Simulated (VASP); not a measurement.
# Ga (I4_1/amd) in VASP: band structure with PBEsol

Aim: the band structure of Ga with PBEsol.

All numbers are computed with VASP 6.6.1; they aren't measurements. Logs are shortened: lines on timing, memory, paths and dates and some standing lists are left out, and cuts for length are marked.

### 1 The crystal as given

The structure is tetragonal, space group I4_1/amd (No. 141). The conventional cell has a = 5.197 Å, b = 5.197 Å, c = 2.722 Å, α = 90.00°, β = 90.00°, γ = 90.00°. Ga (site symmetry -4m2) has 6 Ga at 2.69 to 2.72 Å as nearest neighbours.

The cell was built by a generator and needn't be a form met in nature.

### 2 Band structure, PBEsol

Contents of INCAR:

```
ALGO = Normal
EDIFF = 1E-6
ENCUT = 520
GGA = PS
ICORELEVEL = 1
ISIF = 2
ISMEAR = 0
LASPH = True
LCHARG = False
LREAL = False
LWAVE = False
NBANDS = 20
NELM = 80
PREC = Accurate
SIGMA = 0.03
```

Contents of KPOINTS:

```
k-points
0
Gamma
  14 14 14
```

Contents of POSCAR:

```
Ga                                      
1.0
   -2.5983076327      2.5983076327      1.3608115494
    2.5983076327     -2.5983076327      1.3608115494
    2.5983076327      2.5983076327     -1.3608115494
  Ga            
     2
Direct
     1.0000000000000000    0.0000000000000000    1.0000000000000000
     0.7500000000000000    0.2500000000000000    0.5000000000000000
```

Contents of KPOINTS_OPT:

```
explicit points
142
Reciprocal
 0.0000000000  0.0000000000  0.0000000000 1
 0.0000000000  0.0000000000  0.0357142857 1
 0.0000000000  0.0000000000  0.0714285714 1
 0.0000000000  0.0000000000  0.1071428571 1
 0.0000000000  0.0000000000  0.1428571429 1
 0.0000000000  0.0000000000  0.1785714286 1
[... 134 lines left out ...]
 0.3244985520  0.3244985520 -0.3244985520 1
-0.3244985520  0.6755014480  0.3244985520 1
```

Potentials or basis: VASP PAW PBE potentials, release 64 (Ga_d).

Started as:

```
$ cat potpaw_PBE.64/Ga_d/POTCAR > POTCAR
$ mpirun -np 1 vasp_std > vasp.out
```

OUTCAR:

```text
EDIFF = 1E-6
   ENCUT = 520
   GGA = PS
   ISIF = 2
   ISMEAR = 0
   LASPH = True
   LREAL = False
   NELM = 80
   PREC = Accurate

 ion  position               nearest neighbor table
   1  0.000  0.000  0.000-   2 2.69   2 2.69   2 2.69   2 2.69
   2  0.750  0.250  0.500-   1 2.69   1 2.69   1 2.69   1 2.69

  LATTYP: Found a body centered tetragonal cell.
 ALAT       =     5.1966152654
 C/A-ratio  =     0.5237299588

  Lattice vectors:

 A1 = (  -2.5983076327,   2.5983076327,   1.3608115494)
 A2 = (   2.5983076327,  -2.5983076327,   1.3608115494)
 A3 = (   2.5983076327,   2.5983076327,  -1.3608115494)

Analysis of symmetry for initial positions (statically):
=====================================================================
 Subroutine PRICEL returns:
 Original cell was already a primitive cell.

 Routine SETGRP: Setting up the symmetry group for a
 body centered tetragonal supercell.

 Subroutine GETGRP returns: Found 16 space group operations
 (whereof  8 operations were pure point group operations)
 out of a pool of 16 trial point group operations.

The static configuration has the point symmetry D_2d.
 The point group associated with its full space group is D_4h.

Analysis of symmetry for dynamics (positions and initial velocities):
=====================================================================
 Subroutine PRICEL returns:
 Original cell was already a primitive cell.

 Routine SETGRP: Setting up the symmetry group for a
 body centered tetragonal supercell.

 Subroutine GETGRP returns: Found 16 space group operations
 (whereof  8 operations were pure point group operations)
 out of a pool of 16 trial point group operations.

The dynamic configuration has the point symmetry D_2d.
 The point group associated with its full space group is D_4h.

 Subroutine INISYM returns: Found 16 space group operations
 (whereof  8 operations are pure point group operations),
 and found     1 'primitive' translations

----------------------------------------------------------------------------------------

                                     Primitive cell

  volume of cell :      36.7485

  direct lattice vectors                    reciprocal lattice vectors
    -2.598307633  2.598307633  1.360811549     0.000000000  0.192432949  0.367427805
     2.598307633 -2.598307633  1.360811549     0.192432949  0.000000000  0.367427805
     2.598307633  2.598307633 -1.360811549     0.192432949  0.192432949  0.000000000

  length of vectors
     3.918445251  3.918445251  3.918445251     0.414769371  0.414769371  0.272141286

  position of ions in fractional coordinates (direct lattice)
     0.000000000  0.000000000  0.000000000
     0.750000000  0.250000000  0.500000000

  ion indices of the primitive-cell ions
   primitive index   ion index
                 1           1
                 2           2

----------------------------------------------------------------------------------------

 KPOINTS: k-points

Automatic generation of k-mesh.
 Grid dimensions read from file:
 generate k-points for:   14   14   14

 Generating k-lattice:

  Cartesian coordinates                     Fractional coordinates (reciprocal lattice)
     0.000000000  0.013745211  0.026244843     0.071428571  0.000000000  0.000000000
     0.013745211  0.000000000  0.026244843     0.000000000  0.071428571  0.000000000
     0.013745211  0.013745211  0.000000000     0.000000000  0.000000000  0.071428571

  Length of vectors
     0.029626384  0.029626384  0.019438663

  Shift w.r.t. Gamma in fractional coordinates (k-lattice)
     0.000000000  0.000000000  0.000000000

 Subroutine IBZKPT returns following result:
 ===========================================

 Found    244 irreducible k-points:

 Following reciprocal coordinates:
            Coordinates               Weight
  0.000000  0.000000  0.000000      1.000000
  0.071429  0.000000  0.000000      8.000000
  0.142857  0.000000  0.000000      8.000000
  0.214286  0.000000  0.000000      8.000000
  0.285714 -0.000000  0.000000      8.000000
  0.357143  0.000000  0.000000      8.000000
[... 16 lines left out ...]
  0.214286  0.142857 -0.000000     16.000000
  0.285714  0.142857  0.000000     16.000000
 [... further k-points ...]
   k-points           NKPTS =    244   k-points in BZ     NKDIM =    244   number of bands    NBANDS=     20
   number of dos      NEDOS =    301   number of ions     NIONS =      2
   total plane-waves  NPLWV =  27000
   dimension x,y,z NGX =    30 NGY =   30 NGZ =   30
   dimension x,y,z NGXF=    60 NGYF=   60 NGZF=   60
   ions per type =               2
   NGX,Y,Z   is equivalent  to a cutoff of  12.73, 12.73, 12.73 a.u.
   NGXF,Y,Z  is equivalent  to a cutoff of  25.46, 25.46, 25.46 a.u.
 SYSTEM =  unknown system
   PREC   = accura    normal or accurate (medium, high low for compatibility)
   ISTART =      0    job   : 0-new  1-cont  2-samecut
   ICHARG =      2    charge: 1-file 2-atom 10-const
   ISPIN  =      1    spin polarized calculation?
   LNONCOLLINEAR =      F non collinear calculations
   LSORBIT =      F    spin-orbit coupling
   LASPH  =      T    aspherical Exc in radial PAW
   ENCUT  =  520.0 eV  38.22 Ry    6.18 a.u.   7.29  7.29  7.29*2*pi/ulx,y,z
   NELM   =     80;   NELMIN=  2; NELMDL= -5     # of ELM steps
   EDIFF  = 0.1E-05   stopping-criterion for ELM
   LREAL  =      F    real-space projection
   EDIFFG = 0.1E-04   stopping-criterion for IOM
   NSW    =      0    number of steps for IOM
   IBRION =     -1    ionic relax: 0-MD 1-quasi-New 2-CG
   NFREE  =      0    steps in history (QN), initial steepest desc. (CG)
   ISIF   =      2    stress and relaxation
   ISYM   =      2    0-nonsym 1-usesym 2-fastsym
   POTIM  = 0.5000    time-step for ionic-motion
   TEBEG  =    0.0;   TEEND  =   0.0 temperature during run
   PSTRESS=    0.0 pullay stress
   NELECT =      26.0000    total number of electrons
   NUPDOWN=      -1.0000    fix difference up-down
   EMIN   =  10.00;   EMAX   =-10.00  energy-range for DOS
   EFERMI =   0.00;   METHOD = LEGACY
   ISMEAR =     0;   SIGMA  =   0.03  broadening in eV -4-tet -1-fermi 0-gaus
   EFERMI_NEDOS =   21; number of points for ismear=-14 and -15
   IALGO  =     38    algorithm
   IMIX   =      4    mixing-type and parameters
     AMIX     =   0.40;   BMIX     =  1.00
     AMIX_MAG =   1.60;   BMIX_MAG =  1.00
  volume/ion in A,a.u.               =      18.37       124.00
  Fermi-wavevector in a.u.,A,eV,Ry     =   1.458768  2.756672 28.953255  2.128004
  Thomas-Fermi vector in A             =   2.575414
   LORBIT       =      0    0 simple, 1 ext, 2 COOP (PROOUT), +10 PAW based schemes
   GGA     = PS    functional components
   LHFCALC =     F    Hartree Fock is set to
   AEXX    =    0.0000 exact exchange contribution
   IVDW    =     0    specifies the selected vdW correction
   LEPSILON=     F    determine dielectric tensor
   LRPA    =     F    only Hartree local field effects (RPA)
 non-spin polarized calculation
 Gauss-broadening in eV      SIGMA  =   0.03
  energy-cutoff  :      520.00
  volume of cell :       36.75
 maximum number of plane-waves:      1021
 NGX is ok and might be reduce to    30
   NGX = 15   NGY = 15   NGZ = 15

 number of electron      25.9999976 magnetization

 Free energy of the ion-electron system (eV)
  ---------------------------------------------------
  ext. energy  EPLUGINS =         0.00000000
  ---------------------------------------------------
  free energy    TOTEN  =        -6.58410527 eV

  energy without entropy =       -6.58385286  energy(sigma->0) =       -6.58397907

 the core state eigenenergies are
   1-  1s -10219.0439  2s  -1252.4298  2p  -1088.9003  3s   -138.2695  3p    -88.9952

   2-  1s -10219.0439  2s  -1252.4298  2p  -1088.9003  3s   -138.2695  3p    -88.9952

 E-fermi :   5.4896     XC(G=0): -11.2427

 val. band max:        5.4843930177   @ k =   0.4286   0.2143   0.1429
 cond. band min:       5.5135473070   @ k =  -0.3571  -0.3571   0.0714
 fundamental gap:      0.0291542893
 Fermi energy:         5.4896184209

 k-point     1 :       0.0000    0.0000    0.0000
  band No.  band energies     occupation
      1      -9.6218      2.00000
      2      -9.5448      2.00000
      3      -9.5299      2.00000
      4      -9.5228      2.00000
      5      -9.1972      2.00000
      6      -9.1972      2.00000
[... 12 lines left out ...]
     19      17.7547      0.00000
     20      18.8187      0.00000

 k-point     2 :       0.0714    0.0000    0.0000
  band No.  band energies     occupation
      1      -9.6182      2.00000
      2      -9.5274      2.00000
      3      -9.5219      2.00000
      4      -9.4981      2.00000
      5      -9.2183      2.00000
      6      -9.2170      2.00000
[... 12 lines left out ...]
     19      16.4682      0.00000
     20      18.8810      0.00000

 k-point     3 :       0.1429    0.0000    0.0000
  band No.  band energies     occupation
      1      -9.6047      2.00000
      2      -9.4997      2.00000
      3      -9.4815      2.00000
      4      -9.4350      2.00000
      5      -9.2592      2.00000
      6      -9.2481      2.00000
[... 12 lines left out ...]
     19      15.4016      0.00000
     20      18.0369      0.00000

 k-point     4 :       0.2143    0.0000    0.0000
  band No.  band energies     occupation
      1      -9.5828      2.00000
      2      -9.4688      2.00000
      3      -9.4296      2.00000
      4      -9.3624      2.00000
      5      -9.3088      2.00000
      6      -9.2633      2.00000
[... 12 lines left out ...]
     19      14.4010      0.00000
     20      16.7244      0.00000

 k-point     5 :       0.2857   -0.0000    0.0000
  band No.  band energies     occupation
      1      -9.5604      2.00000
      2      -9.4434      2.00000
      3      -9.4100      2.00000
      4      -9.3493      2.00000
      5      -9.3466      2.00000
      6      -9.2545      2.00000
[... 12 lines left out ...]
     19      13.7928      0.00000
     20      15.7326      0.00000
[... 353 lines left out ...]
      6      -9.1955      2.00000
[... 12 lines left out ...]
     19      17.6532      0.00000
     20      19.2895      0.00000

 k-point    22 :       0.1429    0.1429    0.0000
  band No.  band energies     occupation
      1      -9.5730      2.00000
      2      -9.4495      2.00000
      3      -9.4112      2.00000
      4      -9.3477      2.00000
      5      -9.2986      2.00000
      6      -9.2870      2.00000
[... 12 lines left out ...]
     19      13.4308      0.00000
     20      16.0785      0.00000

 k-point    23 :       0.2143    0.1429   -0.0000
  band No.  band energies     occupation
      1      -9.5623      2.00000
      2      -9.4471      2.00000
      3      -9.4230      2.00000
      4      -9.3524      2.00000
      5      -9.3328      2.00000
      6      -9.3038      2.00000
[... 12 lines left out ...]
     19      14.3609      0.00000
     20      15.9006      0.00000

 k-point    24 :       0.2857    0.1429    0.0000
  band No.  band energies     occupation
      1      -9.5604      2.00000
      2      -9.4759      2.00000
      3      -9.4039      2.00000
      4      -9.3802      2.00000
      5      -9.3322      2.00000
      6      -9.3225      2.00000
[... 12 lines left out ...]
     19      15.6102      0.00000
     20      16.3355      0.00000

 [... further k-points ...]
[... 5 lines left out ...]
  --------------------------------------------------------------------------------------
  -------------------------------------------------------------------------------------
  Total       -0.0052466     -0.0052466     -0.0115229      0.0000000     -0.0000000      0.0000000
  in kB       -0.2287436     -0.2287436     -0.5023796      0.0000000     -0.0000000      0.0000000
  external PRESSURE =      -0.3199556 kB  Pullay stress =       0.0000000 kB

 VOLUME and BASIS-vectors are now :
 -----------------------------------------------------------------------------
  energy-cutoff  :      520.00
  volume of cell :       36.75
      direct lattice vectors                 reciprocal lattice vectors
    -2.598307633  2.598307633  1.360811549     0.000000000  0.192432949  0.367427805
     2.598307633 -2.598307633  1.360811549     0.192432949  0.000000000  0.367427805
     2.598307633  2.598307633 -1.360811549     0.192432949  0.192432949  0.000000000

 POSITION                                       TOTAL-FORCE (eV/Angst)
 -----------------------------------------------------------------------------------
      0.00000      0.00000      0.00000         0.000000      0.000000     -0.000000
      0.00000      2.59831      0.68041        -0.000000     -0.000000      0.000000
 -----------------------------------------------------------------------------------
    total drift:                                0.000000      0.000000      0.000000

  FREE ENERGIE OF THE ION-ELECTRON SYSTEM (eV)
  ---------------------------------------------------
  free  energy   TOTEN  =        -6.5841052722 eV

  energy  without entropy=       -6.5838528588  energy(sigma->0) =       -6.58397907
```

Run time: 3.3 min. Hardware: 1 thread of Intel Xeon Platinum 8259CL at 2.50GHz (Skylake/Cascade Lake), shared host; peak memory 0.36 GiB.

What came out:

| Quantity | Value |
| --- | --- |
| Free energy | -6.5841 eV |
| Pressure | 0.0 GPa |
| Band gap along the path | none (metal or under the smearing width) |

Levels at the corners of the path, in eV from the Fermi level:
| point | band 11 | band 12 | band 13 | band 14 | band 15 | band 16 | band 17 | band 18 |
| --- | --- | --- | --- | --- | --- | --- | --- | --- |
| Γ | -11.22 | -0.86 | -0.56 | -0.56 | 4.31 | 9.94 | 9.94 | 11.95 |
| X | -8.39 | -8.39 | 2.60 | 2.60 | 4.03 | 4.03 | 10.94 | 10.94 |
| X | -8.39 | -8.39 | 2.60 | 2.60 | 4.03 | 4.03 | 10.94 | 10.94 |
| M | -6.18 | -6.18 | -4.48 | -4.48 | 9.50 | 9.50 | 13.96 | 13.96 |
| M | -6.18 | -6.18 | -4.48 | -4.48 | 9.50 | 9.50 | 13.96 | 13.96 |
| Γ | -11.22 | -0.86 | -0.56 | -0.56 | 4.31 | 9.94 | 9.94 | 11.95 |
| Γ | -11.22 | -0.86 | -0.56 | -0.56 | 4.31 | 9.94 | 9.94 | 11.95 |
| Z | -4.12 | -3.75 | -1.90 | -1.83 | -1.83 | 7.25 | 9.04 | 9.04 |
| Z | -4.12 | -3.75 | -1.90 | -1.83 | -1.83 | 7.25 | 9.04 | 9.04 |
| P | -3.67 | -3.67 | -2.62 | -2.62 | 6.78 | 6.78 | 7.66 | 7.66 |
| P | -3.67 | -3.67 | -2.62 | -2.62 | 6.78 | 6.78 | 7.66 | 7.66 |
| N | -4.88 | -4.24 | -0.04 | 0.46 | 0.90 | 4.10 | 6.08 | 8.22 |
| N | -4.88 | -4.24 | -0.04 | 0.46 | 0.90 | 4.10 | 6.08 | 8.22 |
| Z1 | -4.12 | -3.75 | -1.90 | -1.83 | -1.83 | 7.25 | 9.04 | 9.04 |
| Z1 | -4.12 | -3.75 | -1.90 | -1.83 | -1.83 | 7.25 | 9.04 | 9.04 |
| M | -6.18 | -6.18 | -4.48 | -4.48 | 9.50 | 9.50 | 13.96 | 13.96 |
| X | -8.39 | -8.39 | 2.60 | 2.60 | 4.03 | 4.03 | 10.94 | 10.94 |
| P | -3.67 | -3.67 | -2.62 | -2.62 | 6.78 | 6.78 | 7.66 | 7.66 |

Core levels (eV, on the scale of the bands):
| atom | levels |
| --- | --- |
| 1 Ga | 1s -10219.0, 2s -1252.4, 2p -1088.9, 3s -138.3, 3p -89.0 |
| 2 Ga | 1s -10219.0, 2s -1252.4, 2p -1088.9, 3s -138.3, 3p -89.0 |

Caveat: the PAW data sets were made with another functional, which shifts forces and pressure a little.
